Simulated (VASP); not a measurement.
# Sb (Fd-3m) in VASP: settings compared

One crystal, Sb, is run at these levels: r2SCAN, PBE; tasks: single point.

Everything below comes from runs of VASP 6.6.1. Logs are shortened: lines on timing, memory, paths and dates and some standing lists are left out, and cuts for length are marked.

### Step 1. The structure

The structure is cubic, space group Fd-3m (No. 227). Conventional cell: a = 6.989 Å, b = 6.989 Å, c = 6.989 Å, α = 90.00°, β = 90.00°, γ = 90.00°. Sb (site symmetry -43m) has 4 Sb at 3.03 Å as nearest neighbours.

This isn't the form of Sb at room conditions, which is rhombohedral.

### Step 2. Single point, r2SCAN (functional r2scan, volume scaled by 1.04)

POSCAR reads:

```
Sb
1.0
    0.0000000000      3.5405167084      3.5405167084
    3.5405167084      0.0000000000      3.5405167084
    3.5405167084      3.5405167084      0.0000000000
Sb
2
Direct
    0.0000000000      0.0000000000      0.0000000000
    0.2500000000      0.2500000000      0.2500000000
```

INCAR.step1 reads:

```
SYSTEM = Sb
PREC = Accurate
ENCUT = 520
ISMEAR = -1
SIGMA = 0.05
LREAL = .FALSE.
LASPH = .TRUE.
NELM = 100
NBANDS = 12
GGA = PE
ALGO = Normal
EDIFF = 1E-4
LWAVE = .TRUE.
LCHARG = .FALSE.
```

INCAR.step2 reads:

```
SYSTEM = Sb
PREC = Accurate
ENCUT = 520
EDIFF = 1E-7
ISMEAR = -1
SIGMA = 0.05
LREAL = .FALSE.
LASPH = .TRUE.
NELM = 100
ALGO = Normal
ISIF = 2
LWAVE = .FALSE.
LCHARG = .TRUE.
METAGGA = R2SCAN
LMIXTAU = .TRUE.
LELF = .TRUE.
LVHAR = .TRUE.
NBANDS = 12
ISTART = 1
```

KPOINTS reads:

```
Automatic mesh
0
G
  10 10 10
  0 0 0
```

Potentials or basis: VASP PAW PBE potentials, release 64 (Sb).

Launch:

```sh
$ cat potpaw_PBE.64/Sb/POTCAR > POTCAR
$ cp INCAR.step1 INCAR
$ mpirun -np 1 vasp_std > vasp.out
$ cp INCAR.step2 INCAR
$ mpirun -np 1 vasp_std > vasp.out
```

OUTCAR:

```text
SYSTEM = Sb
   PREC = Accurate
   ENCUT = 520
   EDIFF = 1E-7
   ISMEAR = -1
   LREAL = .FALSE.
   LASPH = .TRUE.
   NELM = 100
   ISIF = 2
   METAGGA = R2SCAN
   ISTART = 1

 ion  position               nearest neighbor table
   1  0.000  0.000  0.000-   2 3.07   2 3.07   2 3.07   2 3.07
   2  0.250  0.250  0.250-   1 3.07   1 3.07   1 3.07   1 3.07

  LATTYP: Found a face centered cubic cell.
 ALAT       =     7.0810334168

  Lattice vectors:

 A1 = (   0.0000000000,   3.5405167084,   3.5405167084)
 A2 = (   3.5405167084,   0.0000000000,   3.5405167084)
 A3 = (   3.5405167084,   3.5405167084,   0.0000000000)

Analysis of symmetry for initial positions (statically):
=====================================================================
 Subroutine PRICEL returns:
 Original cell was already a primitive cell.

 Routine SETGRP: Setting up the symmetry group for a
 face centered cubic supercell.

 Subroutine GETGRP returns: Found 48 space group operations
 (whereof 24 operations were pure point group operations)
 out of a pool of 48 trial point group operations.

The static configuration has the point symmetry T_d .
 The point group associated with its full space group is O_h .

Analysis of symmetry for dynamics (positions and initial velocities):
=====================================================================
 Subroutine PRICEL returns:
 Original cell was already a primitive cell.

 Routine SETGRP: Setting up the symmetry group for a
 face centered cubic supercell.

 Subroutine GETGRP returns: Found 48 space group operations
 (whereof 24 operations were pure point group operations)
 out of a pool of 48 trial point group operations.

The dynamic configuration has the point symmetry T_d .
 The point group associated with its full space group is O_h .

 Subroutine INISYM returns: Found 48 space group operations
 (whereof 24 operations are pure point group operations),
 and found     1 'primitive' translations

----------------------------------------------------------------------------------------

                                     Primitive cell

  volume of cell :      88.7626

  direct lattice vectors                    reciprocal lattice vectors
     0.000000000  3.540516708  3.540516708    -0.141222325  0.141222325  0.141222325
     3.540516708  0.000000000  3.540516708     0.141222325 -0.141222325  0.141222325
     3.540516708  3.540516708  0.000000000     0.141222325  0.141222325 -0.141222325

  length of vectors
     5.007046747  5.007046747  5.007046747     0.244604241  0.244604241  0.244604241

  position of ions in fractional coordinates (direct lattice)
     0.000000000  0.000000000  0.000000000
     0.250000000  0.250000000  0.250000000

  ion indices of the primitive-cell ions
   primitive index   ion index
                 1           1
                 2           2

----------------------------------------------------------------------------------------

 KPOINTS: Automatic mesh

Automatic generation of k-mesh.
 Grid dimensions read from file:
 generate k-points for:   10   10   10

 Generating k-lattice:

  Cartesian coordinates                     Fractional coordinates (reciprocal lattice)
    -0.014122232  0.014122232  0.014122232     0.100000000  0.000000000  0.000000000
     0.014122232 -0.014122232  0.014122232     0.000000000  0.100000000  0.000000000
     0.014122232  0.014122232 -0.014122232     0.000000000  0.000000000  0.100000000

  Length of vectors
     0.024460424  0.024460424  0.024460424

  Shift w.r.t. Gamma in fractional coordinates (k-lattice)
     0.000000000  0.000000000  0.000000000

 Subroutine IBZKPT returns following result:
 ===========================================

 Found     47 irreducible k-points:

 Following reciprocal coordinates:
            Coordinates               Weight
  0.000000  0.000000  0.000000      1.000000
  0.100000  0.000000  0.000000      8.000000
  0.200000  0.000000  0.000000      8.000000
  0.300000  0.000000  0.000000      8.000000
  0.400000  0.000000  0.000000      8.000000
  0.500000  0.000000  0.000000      4.000000
[... 16 lines left out ...]
  0.300000  0.300000  0.000000      6.000000
  0.400000  0.300000  0.000000     24.000000
 [... further k-points ...]
   k-points           NKPTS =     47   k-points in BZ     NKDIM =     47   number of bands    NBANDS=     12
   number of dos      NEDOS =    301   number of ions     NIONS =      2
   total plane-waves  NPLWV =  64000
   dimension x,y,z NGX =    40 NGY =   40 NGZ =   40
   dimension x,y,z NGXF=    80 NGYF=   80 NGZF=   80
   ions per type =               2
   NGX,Y,Z   is equivalent  to a cutoff of  13.28, 13.28, 13.28 a.u.
   NGXF,Y,Z  is equivalent  to a cutoff of  26.56, 26.56, 26.56 a.u.
 SYSTEM =  Sb
   PREC   = accura    normal or accurate (medium, high low for compatibility)
   ISTART =      1    job   : 0-new  1-cont  2-samecut
   ICHARG =      0    charge: 1-file 2-atom 10-const
   ISPIN  =      1    spin polarized calculation?
   LNONCOLLINEAR =      F non collinear calculations
   LSORBIT =      F    spin-orbit coupling
   LASPH  =      T    aspherical Exc in radial PAW
   ENCUT  =  520.0 eV  38.22 Ry    6.18 a.u.   9.31  9.31  9.31*2*pi/ulx,y,z
   NELM   =    100;   NELMIN=  2; NELMDL=  0     # of ELM steps
   EDIFF  = 0.1E-06   stopping-criterion for ELM
   LREAL  =      F    real-space projection
   EDIFFG = 0.1E-05   stopping-criterion for IOM
   NSW    =      0    number of steps for IOM
   IBRION =     -1    ionic relax: 0-MD 1-quasi-New 2-CG
   NFREE  =      0    steps in history (QN), initial steepest desc. (CG)
   ISIF   =      2    stress and relaxation
   ISYM   =      2    0-nonsym 1-usesym 2-fastsym
   POTIM  = 0.5000    time-step for ionic-motion
   TEBEG  =    0.0;   TEEND  =   0.0 temperature during run
   PSTRESS=    0.0 pullay stress
   NELECT =      10.0000    total number of electrons
   NUPDOWN=      -1.0000    fix difference up-down
   EMIN   =  10.00;   EMAX   =-10.00  energy-range for DOS
   EFERMI =   0.00;   METHOD = LEGACY
   ISMEAR =    -1;   SIGMA  =   0.05  broadening in eV -4-tet -1-fermi 0-gaus
   EFERMI_NEDOS =   21; number of points for ismear=-14 and -15
   IALGO  =     38    algorithm
   IMIX   =      4    mixing-type and parameters
     AMIX     =   0.40;   BMIX     =  1.00
     AMIX_MAG =   1.60;   BMIX_MAG =  1.00
  volume/ion in A,a.u.               =      44.38       299.50
  Fermi-wavevector in a.u.,A,eV,Ry     =   0.790675  1.494160  8.505920  0.625167
  Thomas-Fermi vector in A             =   1.896064
   LORBIT       =      0    0 simple, 1 ext, 2 COOP (PROOUT), +10 PAW based schemes
   METAGGA = R2SCAN    functional components
   LHFCALC =     F    Hartree Fock is set to
   AEXX    =    0.0000 exact exchange contribution
   IVDW    =     0    specifies the selected vdW correction
   LEPSILON=     F    determine dielectric tensor
   LRPA    =     F    only Hartree local field effects (RPA)
 non-spin polarized calculation
  energy-cutoff  :      520.00
  volume of cell :       88.76
 maximum number of plane-waves:      2421
 NGX is ok and might be reduce to    40
   NGX = 19   NGY = 19   NGZ = 19

 number of electron      10.0000000 magnetization

 Free energy of the ion-electron system (eV)
  ---------------------------------------------------
  ext. energy  EPLUGINS =         0.00000000
  ---------------------------------------------------
  free energy    TOTEN  =       -50.60906979 eV

  energy without entropy =      -50.59650252  energy(sigma->0) =      -50.60278615

 E-fermi :   3.4132     XC(G=0):  -8.1283

 val. band max:        3.4007134394   @ k =   0.5000   0.4000   0.1000
 cond. band min:       3.4170982846   @ k =   0.2000   0.2000   0.0000
 fundamental gap:      0.0163848452
 Fermi energy:         3.4131567198

 k-point     1 :       0.0000    0.0000    0.0000
  band No.  band energies     occupation
      1      -8.3326      2.00000
      2      -2.1655      2.00000
      3       1.5770      2.00000
      4       1.5770      2.00000
      5       1.5770      2.00000
      6       3.9766      0.00003
      7       3.9766      0.00003
      8       3.9766      0.00003
      9       7.6886      0.00000
     10      10.1022      0.00000
     11      10.1022      0.00000
     12      11.3630      0.00000

 k-point     2 :       0.1000    0.0000    0.0000
  band No.  band energies     occupation
      1      -8.2636      2.00000
      2      -2.4568      2.00000
      3       1.4716      2.00000
      4       1.4716      2.00000
      5       1.6035      2.00000
      6       4.1317      0.00000
      7       4.1317      0.00000
      8       4.1613      0.00000
      9       8.0132      0.00000
     10       9.7917      0.00000
     11       9.7917      0.00000
     12      11.0614      0.00000

 k-point     3 :       0.2000    0.0000    0.0000
  band No.  band energies     occupation
      1      -8.0637      2.00000
      2      -3.1404      2.00000
      3       1.2424      2.00000
      4       1.2424      2.00000
      5       1.5461      2.00000
      6       4.4763      0.00000
      7       4.4763      0.00000
      8       4.7857      0.00000
      9       8.7096      0.00000
     10       9.5013      0.00000
     11       9.5013      0.00000
     12      10.7553      0.00000
[... 286 lines left out ...]
 k-point    23 :       0.3000    0.3000    0.0000
  band No.  band energies     occupation
      1      -7.5156      2.00000
      2      -4.3377      2.00000
      3       0.3631      2.00000
      4       0.3631      2.00000
      5       3.0825      1.99732
      6       3.1223      1.99407
      7       6.2498      0.00000
      8       6.2498      0.00000
      9       8.1284      0.00000
     10      10.3895      0.00000
     11      11.0629      0.00000
     12      13.2304      0.00000

 k-point    24 :       0.4000    0.3000    0.0000
  band No.  band energies     occupation
      1      -7.2025      2.00000
      2      -4.8591      2.00000
      3       0.0809      2.00000
      4       0.2296      2.00000
      5       3.0731      1.99778
      6       3.3822      1.30004
      7       6.5378      0.00000
      8       6.6158      0.00000
      9       8.6265      0.00000
     10      10.5102      0.00000
     11      11.3951      0.00000
     12      12.7077      0.00000

 [... further k-points ...]

------------------------ aborting loop because EDIFF is reached ----------------------------------------

  FORCE on cell =-STRESS in cart. coord.  units (eV):
  Direction    XX          YY          ZZ          XY          YZ          ZX
  --------------------------------------------------------------------------------------
  -------------------------------------------------------------------------------------
  Total       -0.9863702     -0.9863702     -0.9863702      0.0000000      0.0000000      0.0000000
  in kB      -17.8041235    -17.8041235    -17.8041235      0.0000000      0.0000000      0.0000000
  external PRESSURE =     -17.8041235 kB  Pullay stress =       0.0000000 kB

 VOLUME and BASIS-vectors are now :
 -----------------------------------------------------------------------------
  energy-cutoff  :      520.00
  volume of cell :       88.76
      direct lattice vectors                 reciprocal lattice vectors
     0.000000000  3.540516708  3.540516708    -0.141222325  0.141222325  0.141222325
     3.540516708  0.000000000  3.540516708     0.141222325 -0.141222325  0.141222325
     3.540516708  3.540516708  0.000000000     0.141222325  0.141222325 -0.141222325

 POSITION                                       TOTAL-FORCE (eV/Angst)
 -----------------------------------------------------------------------------------
      0.00000      0.00000      0.00000        -0.000000     -0.000000     -0.000000
      1.77026      1.77026      1.77026         0.000000      0.000000      0.000000
 -----------------------------------------------------------------------------------
    total drift:                               -0.000000      0.000000      0.000000

  FREE ENERGIE OF THE ION-ELECTRON SYSTEM (eV)
  ---------------------------------------------------
  free  energy   TOTEN  =       -50.6090697873 eV

  energy  without entropy=      -50.5965025173  energy(sigma->0) =      -50.60278615
```

It took 3.5 min on 1 thread of Intel Xeon Platinum 8175M at 2.50GHz (Skylake/Cascade Lake), shared host; peak memory 0.26 GiB.

What came out:

```
Free energy            : -50.6091 eV
Pressure               : -1.8 GPa
Band gap on the k mesh : none (metal or under the smearing width)
```

Caveat: the PAW data sets were made with another functional, which shifts forces and pressure a little. The run has no spin-orbit coupling, so splittings on Sb are missing.

[end of part 1 of 2]
